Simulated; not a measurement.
Level of theory: DFT PBE, scalar-relativistic, plane waves, PAW. All cells share a 420 eV cutoff and Γ-centred k meshes spaced at most about 0.3 Å⁻¹ (about 0.25 or finer for metals, 2π included). No spin polarisation.

All energies are static (0 K, no zero-point motion).

Question: Which of these relaxed structures of Sn2Bi2Te is the lowest in energy?
A.

```
CELL_PARAMETERS angstrom
-2.20111 2.20111 8.17630
2.20111 -2.20111 8.17630
2.20111 2.20111 -8.17630
ATOMIC_POSITIONS crystal
Sn 0.75000 0.25000 0.50000
Sn 0.25000 0.75000 0.50000
Bi 0.39913 0.39913 0.00000
Bi 0.60087 0.60087 0.00000
Te 0.00000 0.00000 0.00000
```

B.

```
CELL_PARAMETERS angstrom
4.36169 0.00000 0.00000
-2.18084 3.77733 0.00000
0.00000 0.00000 10.01464
ATOMIC_POSITIONS crystal
Sn 0.33333 0.66667 0.19562
Sn 0.66667 0.33333 0.80438
Bi 0.33333 0.66667 0.60337
Bi 0.66667 0.33333 0.39663
Te 0.00000 0.00000 0.00000
```

Answer: B. The other, A, lies 77 meV/atom higher. Forms: B P-3m1; A I4/mmm. Counting Bi or Sn atoms around Te (for each partner element, those within 1.25 times its shortest distance or 1.15 times the sum of covalent radii, where it is the nearest in units of that sum or under 1.3; the shortest distance is added where it exceeds 1.18 times the sum of covalent radii): B has Te 6; A has Te 8 from 3.5 Å. Both come from invented guesses. Shaken at random and relaxed again, B came back.

These runs have no spin–orbit coupling, which can matter for Bi and Te. Cells without such a test can be saddle points. Some candidate types were left out of the draw beforehand, so a known form may be missing.
